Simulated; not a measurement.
**CdI2, relaxed**

Aim: in CdI2, a borrowed structure type, volume estimated, relax cell and atoms at 5 GPa, then read levels, charges and fields where it ends.

All numbers below are computed with an electronic-structure code (DFT, r2SCAN, no spin polarisation, plane waves, PAW).

## (1) The cell

The structure is trigonal, space group P-3m1 (No. 164). Conventional cell: a = 4.268 Å, b = 4.268 Å, c = 6.997 Å, α = 90.00°, β = 90.00°, γ = 120.00°. Cd (site symmetry -3m) is surrounded by 6 I at 3.02 Å. Around I (site symmetry 3m) lie 3 Cd at 3.02 Å.

The coordinates stand in the input below.

The first density is read from a saved solution for the starting cell.

## (2) Relaxing

File input.yaml:

```yaml
crystal:
  lattice:
    - [4.268023, 0.0, 0.0]
    - [-2.134011, 3.69622, 0.0]
    - [0.0, 0.0, 6.997095]
  atoms:
    - { symbol: Cd, position: [0.0, 0.0, 0.0] }
    - { symbol: I, position: [0.33333, 0.66667, 0.25] }
    - { symbol: I, position: [0.66667, 0.33333, 0.75] }
  symmetry: { tolerance: 0.0003 }
kpoints:
  mp_grid: { grid: [6, 6, 4], shift: [0, 0, 0] }
magnetization:
  spin_polarized: false
scf:
  occupations: { method: cold, width: 0.1167 }
  lower_state_search: "off"
hamiltonian:
  pseudopotentials: { kind: paw }
  xc: r2scan
basis:
  ecutwfc: 500
  fft_grid_basis: typed
relax:
  max_steps: 40
  cell: { p_target: 5.0 }
output:
  forces: true
  stress: true
  eigenvalues: true
  bader: true
  populations: true
  elf: true
  write_potential: true
  volumetric_format: npy
  dos:
    e_range: [-12, 8]
    de: 0.05
    projected: { site_lists: { Cd: [Cd], I: [I] } }
  write_density: true
checkpoint:
  read: saved_state
```

Run with:

```console
dft run input.yaml --threads 2 --pin off --max-ram 2560MiB --backend cpu --events-out ev --progress --plain --runs-dir out
```

What it wrote (excerpt; [...] marks lines left out):

```text
Warning: the atoms were moved onto the symmetric positions of the space group found under crystal.symmetry.tolerance 3.0e-4 (fractional; no operation is sought that the atoms, as they stand in a round, miss by more than twice it, and no atom is moved by as much as it), and the run uses [...]
Warning: RAYON_NUM_THREADS=2 ignored (pool sized by the plan → 2); use --threads N
[...]
Pseudopotentials: kind: paw
Pseudopotential: Cd, paw, valence charge 20, recommended cutoff 500 eV (meta_gga), Cd.paw
Pseudopotential: I, paw, valence charge 17, recommended cutoff 500 eV (meta_gga), I.paw
Functional definition: r2SCAN
[...]
Crystal: 3 atoms, lattice volume = 110.383 Å³
Basis set: ecut = 500 eV, 2779 PW (Γ), exchange–correlation on 128×128×216 points (64 copies of the dense FFT grid, shifted against one another)
Bands: 33, of which v1, the nominal top of the filled ones, is band 27 counted from 1 (26 counted from 0)
Symmetry: 12 space group operations
Space group: P-3m1 (ITA 164), of the structure as read, at distance tolerance 1.4e-3 Å
k-points: 24 of 144
[...]
SCF iter   1: F=—  HF=-23326.398602 eV  |F-HF|=—  |Δ(HF+E_count)|=         —  Δρ=5.01e-4  dr2=3.42e-4  dr2_τ=7.89e-5  ethr=1.03e-6  ⟨swp⟩=3.5  Hψ=5592  notcnv=0
[...]
relax step   1: F+E_penalty+E_count = -23326.39945017 eV  Δ(F+E_penalty+E_count) = +0.000e0 eV  max|allowed force component| = 1.826e-1 eV/Å  Δτ_max = 0.0000 Å  P = -0.086 GPa  Ω = 110.383 Å³  (5 SCF iters, dr2 threshold 1.00e-7 eV, accepted)
[...]
relax step   2: F+E_penalty+E_count = -23326.23608157 eV  Δ(F+E_penalty+E_count) = +1.634e-1 eV  max|allowed force component| = 3.600e-2 eV/Å  Δτ_max = 0.0880 Å  P = +4.241 GPa  Ω = 96.523 Å³  energy of the carried Pulay correction = +3.631e-3 eV  (7 SCF iters, dr2 threshold 3.00e-7 eV, accepted)
[...]
relax step   3: F+E_penalty+E_count = -23326.11582933 eV  Δ(F+E_penalty+E_count) = +1.203e-1 eV  max|allowed force component| = 2.752e-1 eV/Å  Δτ_max = 0.0782 Å  P = +5.304 GPa  Ω = 92.648 Å³  energy of the carried Pulay correction = +4.735e-3 eV  (7 SCF iters, dr2 threshold 3.00e-7 eV, [...]
SCF iter   9: F=—  HF=-23326.190867 eV  |F-HF|=—  |Δ(HF+E_count)|=  8.00e-11  S|Δr|=    0.00e0  Δρ=4.43e-7  dr2=1.45e-10  dr2_τ=2.78e-12  ethr=3.48e-12  ⟨swp⟩=2.0  Hψ=1104  notcnv=0
```

## (3) The output, continued

The log, continued:

```text
SCF iter  10: F=-23326.190867 eV  HF=-23326.190867 eV  |F-HF|=0.00e0  |Δ(HF+E_count)|=  7.28e-12  S|Δr|=    0.00e0  Δρ=7.59e-8  dr2=4.26e-12  dr2_τ=1.26e-13  ethr=1.00e-12  ⟨swp⟩=7.6  Hψ=4151  notcnv=0
SCF 4 converged in 10 iterations: F = -23326.190867 eV  dr2 = 4.26e-12
relax step   4: F+E_penalty+E_count = -23326.19086726 eV  Δ(F+E_penalty+E_count) = +4.521e-2 eV  max|allowed force component| = 2.334e-2 eV/Å  Δτ_max = 0.0212 Å  P = +4.949 GPa  Ω = 94.692 Å³  energy of the carried Pulay correction = +4.148e-3 eV  (10 SCF iters, accepted)
Crystal: 3 atoms, lattice volume = 94.278 Å³
Basis set: ecut = 500 eV, 2417 PW (Γ), exchange–correlation on 128×128×216 points (64 copies of the dense FFT grid, shifted against one another)
iter 1 solved again at ethr=1.84e-6 eV; its pass at ethr=3.10e-3 eV (dr2=9.95e-4 eV) is discarded
SCF iter   1: F=—  HF=-23326.174478 eV  |F-HF|=—  |Δ(HF+E_count)|=         —  Δρ=8.62e-4  dr2=9.79e-4  dr2_τ=6.85e-3  ethr=1.84e-6  ⟨swp⟩=2.1  Hψ=4549  notcnv=0
preconditioner: auto → Resta (q_TF=auto, 2.486 Å⁻¹)  ε∞=3.4  [insulator: Δε(μ)=2.685 eV  Ē_g=12.584 eV  σ=0.117 eV  W_gap=1.00  n_scr=22 (ndim 8)  ℏωp=19.5 eV  f_vac=0.062  D(μ)=-0.00/eV (n_scr^D=0)  ε∞_Penn≈3.4]
SCF iter   2: F=—  HF=-23326.179620 eV  |F-HF|=—  |Δ(HF+E_count)|=   5.14e-3  S|Δr|=    0.00e0  Δρ=4.06e-4  dr2=6.14e-5  dr2_τ=7.02e-6  ethr=1.81e-6  ⟨swp⟩=2.0  Hψ=1447  notcnv=0
SCF iter   3: F=—  HF=-23326.179660 eV  |F-HF|=—  |Δ(HF+E_count)|=   4.08e-5  S|Δr|=    0.00e0  Δρ=1.89e-4  dr2=1.19e-5  dr2_τ=1.26e-6  ethr=1.14e-7  ⟨swp⟩=2.9  Hψ=1436  notcnv=0
SCF iter   4: F=—  HF=-23326.179674 eV  |F-HF|=—  |Δ(HF+E_count)|=   1.36e-5  S|Δr|=    0.00e0  Δρ=3.90e-5  dr2=1.03e-6  dr2_τ=4.39e-8  ethr=2.20e-8  ⟨swp⟩=2.0  Hψ=1216  notcnv=0
SCF iter   5: F=-23326.179674 eV  HF=-23326.179674 eV  |F-HF|=1.08e-8  |Δ(HF+E_count)|=   3.59e-7  S|Δr|=    0.00e0  Δρ=1.02e-5  dr2=1.19e-7  dr2_τ=3.27e-9  ethr=5.56e-10  ⟨swp⟩=11.7  Hψ=5730  notcnv=0
SCF 5 converged in 5 iterations: F = -23326.179674 eV  dr2 = 1.19e-7
relax step   5: F+E_penalty+E_count = -23326.17967438 eV  Δ(F+E_penalty+E_count) = +1.119e-2 eV  max|allowed force component| = 2.581e-2 eV/Å  Δτ_max = 0.0126 Å  P = +5.003 GPa  Ω = 94.278 Å³  energy of the carried Pulay correction = +4.266e-3 eV  (5 SCF iters, dr2 threshold 3.00e-7 eV, accepted)
Crystal: 3 atoms, lattice volume = 94.394 Å³
iter 1 solved again at ethr=4.37e-7 eV; its pass at ethr=3.10e-3 eV (dr2=2.36e-4 eV) is discarded
SCF iter   1: F=—  HF=-23326.183224 eV  |F-HF|=—  |Δ(HF+E_count)|=         —  Δρ=3.29e-4  dr2=2.66e-4  dr2_τ=4.02e-4  ethr=4.37e-7  ⟨swp⟩=3.9  Hψ=4059  notcnv=0
preconditioner: auto → Resta (q_TF=auto, 2.486 Å⁻¹)  ε∞=3.4  [insulator: Δε(μ)=2.724 eV  Ē_g=12.577 eV  σ=0.117 eV  W_gap=1.00  n_scr=22 (ndim 8)  ℏωp=19.5 eV  f_vac=0.064  D(μ)=0.00/eV (n_scr^D=0)  ε∞_Penn≈3.4]
SCF iter   2: F=—  HF=-23326.183395 eV  |F-HF|=—  |Δ(HF+E_count)|=   1.71e-4  S|Δr|=    0.00e0  Δρ=1.30e-4  dr2=1.40e-5  dr2_τ=5.63e-7  ethr=4.37e-7  ⟨swp⟩=3.0  Hψ=1610  notcnv=0
SCF iter   3: F=—  HF=-23326.183358 eV  |F-HF|=—  |Δ(HF+E_count)|=   3.67e-5  S|Δr|=    0.00e0  Δρ=6.08e-5  dr2=2.21e-6  dr2_τ=6.76e-8  ethr=2.60e-8  ⟨swp⟩=2.0  Hψ=1104  notcnv=0
SCF iter   4: F=—  HF=-23326.183359 eV  |F-HF|=—  |Δ(HF+E_count)|=   9.37e-7  S|Δr|=    0.00e0  Δρ=1.24e-5  dr2=1.78e-7  dr2_τ=3.39e-9  ethr=4.10e-9  ⟨swp⟩=2.0  Hψ=1108  notcnv=0
SCF iter   5: F=-23326.183359 eV  HF=-23326.183359 eV  |F-HF|=1.04e-9  |Δ(HF+E_count)|=   4.55e-9  S|Δr|=    0.00e0  Δρ=3.84e-6  dr2=1.88e-8  dr2_τ=7.16e-10  ethr=7.71e-11  ⟨swp⟩=11.5  Hψ=5337  notcnv=0
SCF 6 converged in 5 iterations: F = -23326.183359 eV  dr2 = 1.88e-8
relax step   6: F+E_penalty+E_count = -23326.18335908 eV  Δ(F+E_penalty+E_count) = -3.685e-3 eV  max|allowed force component| = 1.045e-2 eV/Å  Δτ_max = 0.0054 Å  P = +5.029 GPa  Ω = 94.394 Å³  energy of the carried Pulay correction = +4.232e-3 eV  (5 SCF iters, dr2 threshold 4.16e-8 eV, accepted)
Crystal: 3 atoms, lattice volume = 94.407 Å³
iter 1 solved again at ethr=1.15e-8 eV; its pass at ethr=3.10e-3 eV (dr2=6.24e-6 eV) is discarded
SCF iter   1: F=—  HF=-23326.183757 eV  |F-HF|=—  |Δ(HF+E_count)|=         —  Δρ=6.85e-5  dr2=7.71e-6  dr2_τ=2.25e-5  ethr=1.15e-8  ⟨swp⟩=3.0  Hψ=3876  notcnv=0
preconditioner: auto → Resta (q_TF=auto, 2.486 Å⁻¹)  ε∞=3.4  [insulator: Δε(μ)=2.716 eV  Ē_g=12.578 eV  σ=0.117 eV  W_gap=1.00  n_scr=22 (ndim 8)  ℏωp=19.5 eV  f_vac=0.064  D(μ)=0.00/eV (n_scr^D=0)  ε∞_Penn≈3.4]
SCF iter   2: F=—  HF=-23326.183767 eV  |F-HF|=—  |Δ(HF+E_count)|=   1.08e-5  S|Δr|=    0.00e0  Δρ=2.87e-5  dr2=6.82e-7  dr2_τ=2.35e-8  ethr=1.15e-8  ⟨swp⟩=2.1  Hψ=1344  notcnv=0
SCF iter   3: F=—  HF=-23326.183767 eV  |F-HF|=—  |Δ(HF+E_count)|=   1.71e-8  S|Δr|=    0.00e0  Δρ=1.18e-5  dr2=9.02e-8  dr2_τ=2.29e-9  ethr=1.26e-9  ⟨swp⟩=2.1  Hψ=1124  notcnv=0
SCF iter   4: F=—  HF=-23326.183767 eV  |F-HF|=—  |Δ(HF+E_count)|=   3.02e-8  S|Δr|=    0.00e0  Δρ=2.57e-6  dr2=6.92e-9  dr2_τ=3.60e-10  ethr=1.67e-10  ⟨swp⟩=2.0  Hψ=1104  notcnv=0
SCF iter   5: F=-23326.183767 eV  HF=-23326.183767 eV  |F-HF|=1.75e-10  |Δ(HF+E_count)|=  4.07e-10  S|Δr|=    0.00e0  Δρ=8.97e-7  dr2=7.63e-10  dr2_τ=2.04e-11  ethr=1.26e-11  ⟨swp⟩=9.5  Hψ=4744  notcnv=0
SCF 7 converged in 5 iterations: F = -23326.183767 eV  dr2 = 7.63e-10
relax step   7: F+E_penalty+E_count = -23326.18376749 eV  Δ(F+E_penalty+E_count) = -4.084e-4 eV  max|allowed force component| = 7.102e-5 eV/Å  Δτ_max = 0.0011 Å  P = +5.000 GPa  Ω = 94.407 Å³  energy of the carried Pulay correction = +4.229e-3 eV  (5 SCF iters, dr2 threshold 6.83e-9 eV, accepted)
Basis set: ecut = 500 eV, 2417 PW (Γ), exchange–correlation on 120×120×192 points (64 copies of the dense FFT grid, shifted against one another)
Initial wavefunctions: pseudopotential atomic-orbital guess (no wavefunctions were taken with the density)
iter 1 solved again at ethr=3.59e-7 eV; its pass at ethr=3.10e-3 eV (dr2=1.94e-4 eV) is discarded
SCF iter   1: F=—  HF=-23326.180873 eV  |F-HF|=—  |Δ(HF+E_count)|=         —  Δρ=1.98e-4  dr2=3.69e-6  dr2_τ=4.46e-5  ethr=3.59e-7  ⟨swp⟩=3.2  Hψ=5476  notcnv=0
preconditioner: auto → Resta (q_TF=auto, 2.486 Å⁻¹)  ε∞=3.4  [insulator: Δε(μ)=2.715 eV  Ē_g=12.578 eV  σ=0.117 eV  W_gap=1.00  n_scr=22 (ndim 8)  ℏωp=19.5 eV  f_vac=0.065  D(μ)=-0.00/eV (n_scr^D=0)  ε∞_Penn≈3.4]
SCF iter   2: F=—  HF=-23326.180877 eV  |F-HF|=—  |Δ(HF+E_count)|=   4.50e-6  S|Δr|=    0.00e0  Δρ=1.02e-4  dr2=9.72e-7  dr2_τ=1.00e-6  ethr=6.83e-9  ⟨swp⟩=2.0  Hψ=1444  notcnv=0
SCF iter   3: F=—  HF=-23326.180881 eV  |F-HF|=—  |Δ(HF+E_count)|=   3.56e-6  S|Δr|=    0.00e0  Δρ=7.78e-6  dr2=2.23e-8  dr2_τ=8.23e-9  ethr=1.80e-9  ⟨swp⟩=2.0  Hψ=1416  notcnv=0
SCF iter   4: F=—  HF=-23326.180881 eV  |F-HF|=—  |Δ(HF+E_count)|=   1.42e-8  S|Δr|=    0.00e0  Δρ=2.10e-6  dr2=1.68e-9  dr2_τ=3.86e-10  ethr=4.13e-11  ⟨swp⟩=2.0  Hψ=1416  notcnv=0
SCF iter   5: F=—  HF=-23326.180881 eV  |F-HF|=—  |Δ(HF+E_count)|=   2.44e-9  S|Δr|=    0.00e0  Δρ=4.22e-7  dr2=1.13e-10  dr2_τ=1.52e-11  ethr=3.12e-12  ⟨swp⟩=2.0  Hψ=1440  notcnv=0
SCF iter   6: F=-23326.180881 eV  HF=-23326.180881 eV  |F-HF|=7.28e-12  |Δ(HF+E_count)|=  7.28e-12  S|Δr|=    0.00e0  Δρ=9.39e-8  dr2=8.77e-12  dr2_τ=5.13e-13  ethr=1.00e-12  ⟨swp⟩=7.5  Hψ=4056  notcnv=0
SCF 8 converged in 6 iterations: F = -23326.180881 eV  dr2 = 8.77e-12
relax step   8: F+E_penalty+E_count = -23326.18088058 eV  Δ(F+E_penalty+E_count) = +2.887e-3 eV  max|allowed force component| = 2.783e-4 eV/Å  Δτ_max = 0.0000 Å  P = +4.975 GPa  Ω = 94.407 Å³  stress off target by 2.64e-2 GPa  SCF on the basis re-selected at this cell (its energy is not comparable with the rows above)  (6 SCF iters)
basis re-selected at this cell: Δ(F+E_penalty+E_count) = +2.887e-3 eV, ΔP = -0.025 GPa vs the last step (what re-selecting the basis moved, of the pressure what is left beyond the Pulay correction that the steps carried, after the strain that the cell walked since its last selection, with what the two solves' SCF thresholds leave and, on support functions, any second-order correction that the steps lacked; it is no measure of the basis error at this ecutwfc). The dense FFT grid was sized anew with the basis: this SCF ran on 30×30×48 points, the steps before it on 32×32×54, so part of this shift can come from that change (see relax.cell in the input reference). This SCF's stress stands 2.64e-2 GPa from its target on what of the cell is left free (relax.cell.stress_tol is 5.00e-2 GPa) and its largest allowed force component is 2.78e-4 eV/Å (relax.f_tol is 1.00e-2 eV/Å): within both
SCF converged after 6 iterations
Stability not checked: this state was not tested for a lower state beside it, because cold or Methfessel-Paxton smearing, or corrected tetrahedra, fill the levels in a way that the test cannot read (fill_not_monotonic; see scf.lower_state_search)
Free energy (F): -23326.180881 eV
Harris-Foulkes:  -23326.180881 eV  (|F-HF|=7.28e-12)
Internal energy: -23326.180881 eV  (E = F + TS)
E sigma→0 (E₀):  -23326.180881 eV
Fermi energy:    9.287596 eV
Step filling:    the computed levels leave a gap of 2.7151 eV = 23.3 smearing widths at the electron count; against every level under it full and every level over it empty, smearing changes F+E_penalty+E_count by -3.62e-63 meV and its σ→0 estimate by -1.13e-59 meV
--- Per-component energies (eV) ---
  E_band       = -1223.500439
  E_kinetic    = 885.438602
  E_local      = -7626.465395  (includes V_loc(G=0)·N_el)
  E_nonlocal   = -145.664670
  E_hartree    = 3786.609566
  E_xc         = -411.147604
  E_vxc        = -525.865978  (∫ρ·V_xc dr)
  E_paw        = -13784.233594  (= ΣΔE_a)
  E_vpaw       = -1417.276481  (= ΣTr[D̂ρ^β])
  E_aug_tail   = -0.000048  (compensation charges beyond the density's cutoff)
  E_vtau       = 33.114336  (kinetic-family band-sum trace: ∫τ·v_τ [+ j·A + Jᵃ·Aᵃ] dr)
  E_ewald      = -6030.299074
  E_core_change = -0.418665  (= ΣΔE_core)
  E_smearing   = 0.000000  (= −TS)
  E_closure    = 0.000000  (closes the sum)
  Σ components = -23326.180881   (vs F -23326.180881, Δ=0.00e0)
--- Forces (eV/Å), atoms counted from 1 ---
  atom   1  Cd     0.00000000     0.00000000     0.00000000
  atom   2  I     -0.00000000     0.00000000    -0.00027829
  atom   3  I      0.00000000    -0.00000000     0.00027829
  max |Σ_I F_I| component: 2.31e-18 eV/Å
--- Stress (GPa, compression-positive) ---
        4.976283      -0.000000       0.000000
       -0.000000       4.976283       0.000000
        0.000000       0.000000       4.973632
  P = ⅓ Tr σ = 4.9754 GPa (49.754 kbar)
--- Band table (eV; the first three rows and the last of 24) ---
  k-point 0: bands = ["-96.6534", "-56.8249", "-56.8249", "-56.8137", "-37.0584", "-37.0584", "-37.0574", "-37.0574", "-37.0527", "-37.0527", "-37.0520", "-37.0520", "-37.0499", "-37.0495", "-5.2372", "-4.1815", "-0.3165", "-0.3165", "-0.1923", "-0.0773", "-0.0773", "3.3308", "7.4774", "7.4774", "7.5231", "7.5231", "7.7597", "11.1421", "12.8054", "14.8464", "14.8464", "16.9171", "17.7608"]
  k-point 1: bands = ["-96.6534", "-56.8249", "-56.8249", "-56.8137", "-37.0584", "-37.0584", "-37.0574", "-37.0574", "-37.0526", "-37.0526", "-37.0521", "-37.0521", "-37.0499", "-37.0496", "-5.1117", "-4.3694", "-0.3159", "-0.3159", "-0.1793", "-0.0774", "-0.0774", "3.8049", "6.7977", "7.2842", "7.2842", "7.7400", "7.7400", "11.8841", "12.9173", "14.6549", "14.6549", "16.2551", "17.0828"]
  k-point 2: bands = ["-96.6534", "-56.8249", "-56.8249", "-56.8137", "-37.0583", "-37.0583", "-37.0574", "-37.0574", "-37.0525", "-37.0525", "-37.0523", "-37.0523", "-37.0498", "-37.0497", "-4.8257", "-4.7150", "-0.3154", "-0.3154", "-0.1678", "-0.0776", "-0.0776", "4.7495", "5.5152", "7.2011", "7.2011", "7.8474", "7.8474", "12.5518", "13.0093", "14.4879", "14.4879", "15.6210", "16.7355"]
  k-point 23: bands = ["-96.6533", "-56.8253", "-56.8253", "-56.8137", "-37.0578", "-37.0574", "-37.0574", "-37.0571", "-37.0526", "-37.0524", "-37.0524", "-37.0520", "-37.0489", "-37.0489", "-4.2038", "-4.2038", "-0.1197", "-0.1197", "-0.0458", "-0.0085", "-0.0085", "3.8523", "4.5052", "4.5052", "4.8656", "7.5816", "7.5816", "11.9641", "13.6371", "13.6371", "15.1339", "16.3899", "17.6504"]
--- Relaxed structure (7 steps of the walk, 6 accepted, 1 SCFs on fresh bases) ---
  F+E_penalty+E_count = -23326.18088058 eV   max|allowed force component| = 2.783e-4 eV/Å   (the final SCF, on the basis selected at the relaxed cell)
  cell:  # Å, volume = 94.4070 Å³
    - [4.106995045180168, -2.7778359215942605e-7, 2.1697634581416687e-32]
    - [-2.053497282022436, 3.55676218123464, 4.682938177972879e-33]
    - [3.707008360096346e-32, 2.902876514632134e-32, 6.462868333575955]
  atoms:
    - { symbol: Cd, position: [1.7571471492236386e-34, -9.480289667818529e-35, 8.264017548124398e-20] }
    - { symbol: I, position: [0.3333333333333334, 0.6666666666666666, 0.26679488759019676] }
    - { symbol: I, position: [0.6666666666666667, 0.3333333333333333, 0.7332051124098032] }
--- Löwdin populations: 3 sites ---
  site symbol       q [e]
     0     Cd     18.7644
     1      I     17.4965
     2      I     17.4965
  spilling = 0.004492 (of n_electrons = 54.000000)
--- Bader charges: 3 sites ---
  site symbol  charge [e]  shift [e]
     0     Cd      0.8783     0.0005
     1      I     -0.4391     0.0003
     2      I     -0.4391     0.0003
  estimated error of the sums over rays = 5.1e-4 e
```

Wall time 54 s (2 threads of Arm Neoverse V2, shared host); peak memory 0.69 GiB.

The steps of the relaxation:

| step | energy from step 1 (eV/cell) | largest force component (eV/Å) | pressure (GPa) | volume (Å³) |
| --- | --- | --- | --- | --- |
| 1 | 0.0000 | 0.1826 | -0.09 | 110.38 |
| 2 | 0.1634 | 0.0360 | 4.24 | 96.52 |
| 3x | 0.2836 | 0.2752 | 5.30 | 92.65 |
| 4 | 0.2086 | 0.0233 | 4.95 | 94.69 |
| 5 | 0.2198 | 0.0258 | 5.00 | 94.28 |
| 6 | 0.2161 | 0.0104 | 5.03 | 94.39 |
| 7 | 0.2157 | 0.0001 | 5.00 | 94.41 |
| 8 | 0.2186 | 0.0003 | 4.98 | 94.41 |

Step 1 is the start. Step 8 repeats the geometry before on a plane-wave basis chosen anew for that cell, so the energy can jump there without any move; the table keeps such jumps. 1 step was tried and not accepted (marked x).

| input's cell | before | after | change |
| --- | --- | --- | --- |
| a (Å) | 4.268 | 4.107 | -3.8 % |
| b (Å) | 4.268 | 4.107 | -3.8 % |
| c (Å) | 6.997 | 6.463 | -7.6 % |
| volume (Å³/atom) | 36.79 | 31.47 | -14.5 % |

The largest move, 0.11 Å, apart from the change of the cell, is shared by several atoms, I2 among them.

With a target pressure of 5 GPa the walk minimises the enthalpy, not the energy.

## (4) States by energy

Counts of states in windows (eV from the Fermi level; tetrahedra), total and projected:

| from | to | total | Cd s | Cd d | I p |
| --- | --- | --- | --- | --- | --- |
| -6.0 | -5.5 | 1.17 | 0.34 | 0.02 | 0.77 |
| -5.5 | -5.0 | 0.86 | 0.20 | 0.01 | 0.59 |
| -5.0 | -4.5 | 0.85 | 0.02 | 0.01 | 0.78 |
| -4.5 | -4.0 | 0.90 | 0.01 | 0.01 | 0.85 |
| -4.0 | -3.5 | 1.40 | 0.02 | 0.01 | 1.31 |
| -3.5 | -3.0 | 1.45 | 0.01 | 0.01 | 1.37 |
| -3.0 | -2.5 | 1.28 | 0.01 | 0.02 | 1.21 |
| -2.5 | -2.0 | 1.94 | 0.01 | 0.04 | 1.85 |
| -2.0 | -1.5 | 2.06 | 0.01 | 0.05 | 1.97 |
| -1.5 | -1.0 | 0.10 | 0.00 | 0.00 | 0.10 |
| -1.0 | -0.5 | 0.00 | 0.00 | 0.00 | 0.00 |
| -0.5 | 0.0 | 0.00 | 0.00 | 0.00 | 0.00 |
| 0.0 | 0.5 | 0.00 | 0.00 | 0.00 | 0.00 |
| 0.5 | 1.0 | 0.00 | 0.00 | 0.00 | 0.00 |
| 1.0 | 1.5 | 0.03 | 0.01 | 0.00 | 0.01 |
| 1.5 | 2.0 | 0.80 | 0.42 | 0.00 | 0.27 |
| 2.0 | 2.5 | 0.82 | 0.41 | 0.00 | 0.28 |
| 2.5 | 3.0 | 0.35 | 0.18 | 0.00 | 0.11 |
| 3.0 | 3.5 | 0.01 | 0.00 | 0.00 | 0.00 |

On the mesh the valence top lies at -1.44 eV and the conduction bottom at 1.27 eV on this scale.

## (5) How the electrons are shared

By element, from the tables in the log (a charge is positive for electrons lost): Löwdin charges also hold the electrons that the projection spills.

| element | atoms | Bader charge (e) | Bader volume (Å³) | Löwdin charge (e) |
| --- | --- | --- | --- | --- |
| Cd | 1 | +0.88 | 17.5 | +1.23 |
| I | 2 | -0.44 | 38.5 | -0.50 |

The Löwdin projection spills 0.4 % of the electrons and depends on the orbitals chosen; where it disagrees with Bader's partition, neither is an observable.

## (6) Real-space fields

Maps in the plane spanned by a and b at height 0.267 along c (axes of the input's cell), one cell: a runs left to right (12 points from zero), b bottom to top (12 points), 120° apart. Inside the augmentation spheres the fields are the smooth ones.

Valence density. Ten steps from '0' (0.02 e/Å³) to '9' (19.00 e/Å³), finer at the low end (step k begins (100^(k/10) - 1)/99 of the way up):
```
001233332100
012356532100
123699632100
135999531000
236996320000
235653210001
233332100001
122210000000
111100000000
000000000000
000000110000
000112221100
```

ELF. Ten even steps from '0' (0.01) to '9' (1.00):
```
026766667620
167654567610
576411467500
765191567202
764114675005
765456761016
766667620026
777775100015
566520000002
121000121000
000025665200
001577777510
```

Atoms within 0.2 Å of the plane, in fractions of a and b: I at (0.33, 0.67).

## (7) What came out

| quantity | value |
| --- | --- |
| moves | 5 |
| largest move | 0.11 Å (I) |
| space group (0.01 Å), before / after | P-3m1 / P-3m1 |
| cell | a = 4.107 Å, b = 4.107 Å, c = 6.463 Å, α = 90.00°, β = 90.00°, γ = 120.00° |
| volume | 31.47 Å³/atom (-14.5 %) |
| pressure at the end | 4.98 GPa |
| gap (mesh) | 2.72 eV, indirect |
| least direct gap | 3.26 eV |
| Bader charges | Cd +0.88, I -0.44 e |

**Reading.** The volume shrank by 14.5 %, and the largest move of an atom is 0.11 Å apart from the change of the cell. With 12 symmetry operations imposed, the end may be a saddle point towards distortions that break them. The levels show a gap of 2.72 eV, with the least direct gap at 3.26 eV; within 0.7 eV of the edges the states project mainly on I p (96 %) below and Cd s (53 %) and I p (33 %) above. The run has no spin-orbit coupling, which matters for the gap with elements this heavy. By Bader's partition Cd gives up most (+0.88 e) and I takes most (-0.44 e).

The gaps are Kohn-Sham values of a semilocal functional, not quasiparticle or optical gaps. Such gaps usually fall short of the measured ones; spin-orbit coupling, left out here, narrows gaps with I, so the two errors partly cancel.
